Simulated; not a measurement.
An input:

```yaml
crystal:
  lattice:
    - [2.5254799129, 0.0, 0.0]
    - [-1.2627399565, 2.1871297613, 0.0]
    - [0.0, 0.0, 3.9891571272]
  atoms:
    - { symbol: Fe, position: [0.3333333333, 0.6666666667, 0.25], spin: 2.5 }
    - { symbol: Fe, position: [0.6666666667, 0.3333333333, 0.75], spin: -2.5 }
hamiltonian:
  xc: pbe
  pseudopotentials:
    kind: paw
    paw:
      Fe: "pseudopotentials/Fe.paw"
basis:
  ecutwfc: 420
  fft_grid_basis: typed
kpoints:
  mp_grid: { grid: [16, 16, 9], shift: [0, 0, 0] }
magnetization:
  spin_polarized: true
scf:
  occupations: { method: fermi_dirac, width: 0.05 }
  lower_state_search: "off"
output:
  stress: true
  write_density: true
  write_potential: true
  elf: true
  volumetric_format: npy
```

and its output:

```
Engine: dft, x86_64-unknown-linux-gnu
Pseudopotentials: kind: paw
Pseudopotential: Fe, paw, valence charge 16, recommended cutoff 420 eV (normal) 
Functional definition: PBE
  parameter kappa = 0.804
  parameter beta = 0.06672455060314922
  exchange = pbe_x(kappa = kappa, mu = beta*pi^2/3)
  correlation = pbe_c(beta = beta)
Crystal: 2 atoms, lattice volume = 22.034 Å³
Basis set: ecut = 420 eV, 439 PW (Γ)
Bands: 23, of which v1, the nominal top of the filled ones, is band 16 counted from 1 (15 counted from 0)
Symmetry: 12 space group operations
Space group: P-6m2 (ITA 187), of the structure as read, at distance tolerance 2.8e-5 Å
Magnetic group: BNS 194.267 (UNI 1497), of the structure as read, at distance tolerance 2.8e-5 Å
k-points: 150 of 2304 (time reversal used)
Non-local potential: Fe, projectors of the file, l = 0: 3, l = 1: 2, l = 2: 3, l = 3: 1
PAW form: soft (Blöchl's): semilocal exchange-correlation on the pseudo side does not see the compensation charge
PAW one-centre angular grid: Fe, 590 points (default); XC on 64 Gauss nodes
Initial density: superposition of atomic densities (chi_scale 0.1, normalization cell)
Starting moments: Σ|m| = 5 μB on 2 of 2 sites
Starting magnetic order: antiferromagnet; an inversion exchanges its spin sublattices: spin-degenerate at every k-point
Initial wavefunctions: pseudopotential atomic-orbital guess
Functional: x = pbe(κ = 0.804, μ = 0.2195149727645171), c = pbe(β = 0.06672455060314922)
SCF iter   1: F=—  HF=-8960.757218 eV  |F-HF|=—  |Δ(HF+E_count)|=         —  Δρ=7.26e-2 (↑7.26e-2 ↓7.26e-2)  dr2=1.27e0  dr2_m=5.78e-1  M=-0.000 μB ∫|m|=3.788 μB  β_m=0.30  ethr=3.10e-3  ⟨swp⟩=4.9  Hψ=26281  notcnv=0  defer=16
SCF iter   2: F=—  HF=-8960.638932 eV  |F-HF|=—  |Δ(HF+E_count)|=   1.18e-1  Δρ=4.40e-2 (↑4.40e-2 ↓4.40e-2)  dr2=2.29e-1  dr2_m=3.07e-1  M=0.000 μB ∫|m|=3.748 μB  β_m=0.30  ethr=3.10e-3  ⟨swp⟩=2.0  Hψ=11006  notcnv=0  defer=180
SCF iter   3: F=—  HF=-8960.613594 eV  |F-HF|=—  |Δ(HF+E_count)|=   2.53e-2  Δρ=3.11e-2 (↑3.11e-2 ↓3.11e-2)  dr2=1.39e-2  dr2_m=1.91e-1  M=-0.000 μB ∫|m|=3.689 μB  β_m=0.30  ethr=7.17e-4  ⟨swp⟩=2.6  Hψ=10178  notcnv=0  defer=180
SCF iter   4: F=—  HF=-8960.629281 eV  |F-HF|=—  |Δ(HF+E_count)|=   1.57e-2  Δρ=2.68e-2 (↑2.68e-2 ↓2.66e-2)  dr2=6.38e-4  dr2_m=1.43e-1  M=0.000 μB ∫|m|=3.611 μB  β_m=0.30  ethr=4.34e-5  ⟨swp⟩=2.2  Hψ=13675  notcnv=0  defer=180
SCF iter   5: F=—  HF=-8960.654337 eV  |F-HF|=—  |Δ(HF+E_count)|=   2.51e-2  Δρ=2.42e-2 (↑2.21e-2 ↓2.42e-2)  dr2=1.79e-3  dr2_m=1.08e-1  M=-0.003 μB ∫|m|=3.543 μB  β_m=0.30  ethr=1.99e-6  ⟨swp⟩=2.0  Hψ=13527  notcnv=0  defer=180
SCF iter   6: F=—  HF=-8960.669275 eV  |F-HF|=—  |Δ(HF+E_count)|=   1.49e-2  Δρ=2.28e-2 (↑2.28e-2 ↓1.84e-2)  dr2=5.58e-3  dr2_m=8.53e-2  M=0.005 μB ∫|m|=3.477 μB  β_m=0.30  ethr=1.99e-6  ⟨swp⟩=2.3  Hψ=12209  notcnv=0  defer=180
...
SCF iter  20: F=—  HF=-8960.732132 eV  |F-HF|=—  |Δ(HF+E_count)|=   3.68e-4  Δρ=3.87e-4 (↑3.64e-4 ↓3.87e-4)  dr2=1.40e-5  dr2_m=1.77e-5  M=-0.001 μB ∫|m|=2.013 μB  β_m=0.95  ethr=7.03e-8  ⟨swp⟩=2.5  Hψ=12711  notcnv=0  defer=146
SCF iter  21: F=—  HF=-8960.732174 eV  |F-HF|=—  |Δ(HF+E_count)|=   4.17e-5  Δρ=1.10e-4 (↑1.10e-4 ↓9.57e-5)  dr2=1.25e-6  dr2_m=1.63e-6  M=-0.001 μB ∫|m|=1.971 μB  β_m=0.98  ethr=4.38e-8  ⟨swp⟩=2.1  Hψ=11771  notcnv=0  defer=144
SCF iter  22: F=—  HF=-8960.732175 eV  |F-HF|=—  |Δ(HF+E_count)|=   1.27e-6  Δρ=3.82e-5 (↑3.77e-5 ↓3.82e-5)  dr2=1.06e-7  dr2_m=2.51e-7  M=-0.000 μB ∫|m|=1.963 μB  β_m=0.99  ethr=3.90e-9  ⟨swp⟩=2.0  Hψ=11192  notcnv=0  defer=143
SCF iter  23: F=—  HF=-8960.732175 eV  |F-HF|=—  |Δ(HF+E_count)|=   2.75e-7  Δρ=4.19e-5 (↑3.39e-5 ↓4.19e-5)  dr2=8.17e-7  dr2_m=1.44e-8  M=-0.000 μB ∫|m|=1.965 μB  β_m=0.99  ethr=3.13e-10  ⟨swp⟩=10.0  Hψ=45033  notcnv=0
SCF iter  24: F=—  HF=-8960.732176 eV  |F-HF|=—  |Δ(HF+E_count)|=   9.24e-7  Δρ=1.80e-4 (↑1.80e-4 ↓1.66e-4)  dr2=3.23e-5  dr2_m=4.37e-8  M=-0.000 μB ∫|m|=1.966 μB  β_m=0.53  ethr=3.31e-10  ⟨swp⟩=2.0  Hψ=11669  notcnv=0  recentre
iter 25 did not close the SCF: its close was put off for a magnetic moment that had not settled (scf_convergence_deferred on its scf_iter line)
SCF iter  25: F=-8960.732175 eV  HF=-8960.732175 eV  |F-HF|=6.42e-8  |Δ(HF+E_count)|=   1.02e-6  Δρ=1.43e-5 (↑1.06e-5 ↓1.43e-5)  dr2=7.11e-8  dr2_m=1.68e-8  M=-0.000 μB ∫|m|=1.966 μB  β_m=0.58  ethr=3.13e-10  ⟨swp⟩=5.5  Hψ=39115  notcnv=0
SCF iter  26: F=-8960.732175 eV  HF=-8960.732175 eV  |F-HF|=3.42e-10  |Δ(HF+E_count)|=   2.75e-9  Δρ=7.69e-6 (↑4.45e-6 ↓7.69e-6)  dr2=2.20e-9  dr2_m=6.99e-9  M=-0.000 μB ∫|m|=1.967 μB  ethr=2.22e-10  ⟨swp⟩=5.5  Hψ=38608  notcnv=0
SCF 1 converged in 26 iterations: F = -8960.732175 eV  dr2 = 2.20e-9
SCF converged after 26 iterations
Magnetization: -0.0002 μB (15.9999 up, 16.0001 down)
Absolute magnetization: 1.9670 μB (∫|ρ↑−ρ↓|, with the PAW one-centre terms)
Spin contamination: 0.5315 ħ² per cell (⟨S²⟩ above its minimum at these occupations)
Per-site moments (μB) at R_I (Å): [(0.9584519263158041, 1.019163868526049), (-0.9586662739060579, 1.019163868526049)]
Free energy (F): -8960.732175 eV
Harris-Foulkes:  -8960.732175 eV  (|F-HF|=3.42e-10)
Internal energy: -8960.708762 eV  (E = F + TS)
E sigma→0 (E₀):  -8960.720468 eV
Entropy (-TS):   -0.023414 eV (-11.707 meV/atom)
Fermi energy:    19.264409 eV
--- Per-component energies (eV) ---
  E_band       = -407.757633
  E_kinetic    = 704.400423
  E_local      = -4045.863250  (includes V_loc(G=0)·N_el)
  E_nonlocal   = 429.257434
  E_hartree    = 1700.450210
  E_xc         = -237.074428
  E_vxc        = -305.388549  (∫ρ·V_xc dr)
  E_paw        = -2727.934593  (= ΣΔE_a)
  E_vpaw       = -591.069167  (= ΣTr[D̂ρ^β])
  E_aug_tail   = 0.001524  (compensation charges beyond the density's cutoff)
  E_ewald      = -4783.946083
  E_smearing   = -0.023414  (= −TS)
  E_closure    = -0.000000  (closes the sum)
  Σ components = -8960.732175   (vs F -8960.732175, Δ=0.00e0)
--- Stress (GPa, compression-positive) ---
      -15.446299       0.000000       0.000000
        0.000000     -15.446299       0.000000
        0.000000       0.000000     -10.505358
  P = ⅓ Tr σ = -13.7993 GPa (-137.993 kbar)
--- Band table (eV; the first three rows and the last of 300) ---
  k-point 0 ↑: bands = ["-68.3864", "-67.2847", "-34.5384", "-34.2278", "-34.2278", "-33.3615", "-33.1407", "-33.1407", "10.5985", "14.6374", "17.4943", "17.4943", "17.8649", "18.2686", "18.2686", "18.4745", "18.4745", "19.6172", "20.0765", "20.0765", "27.2128", "39.9383", "43.2512"]
  k-point 1 ↑: bands = ["-68.3861", "-67.2849", "-34.5323", "-34.2277", "-34.2277", "-33.3684", "-33.1409", "-33.1409", "10.7297", "14.6081", "17.4637", "17.4637", "17.8100", "18.1816", "18.1816", "18.5994", "18.5994", "19.2083", "20.0768", "20.0768", "27.8792", "39.8708", "42.9589"]
  k-point 2 ↑: bands = ["-68.3855", "-67.2856", "-34.5166", "-34.2273", "-34.2273", "-33.3861", "-33.1413", "-33.1413", "11.1149", "14.4671", "17.4045", "17.4045", "17.6302", "18.0383", "18.0383", "18.4000", "18.8321", "18.8321", "20.0651", "20.0651", "29.5294", "39.6387", "42.0051"]
  k-point 149 ↓: bands = ["-68.3300", "-67.2309", "-34.4768", "-34.4537", "-34.4308", "-33.3794", "-33.3497", "-33.3382", "15.7909", "16.0742", "16.2451", "16.4398", "16.8867", "17.5043", "18.6003", "18.7935", "19.8176", "20.0603", "25.0016", "25.4839", "27.3361", "28.1200", "29.8128"]
```

Launched by

```sh
dft run input.yaml --threads 1 --pin off --max-ram 3584MiB --backend cpu --events-out ev --progress --plain --runs-dir out
```

On 1 thread of Intel(R) Xeon(R) Platinum 8259CL CPU @ 2.50GHz (Skylake/Cascade Lake) (shared host) this took about 65 s of wall time and 64 s of CPU time.
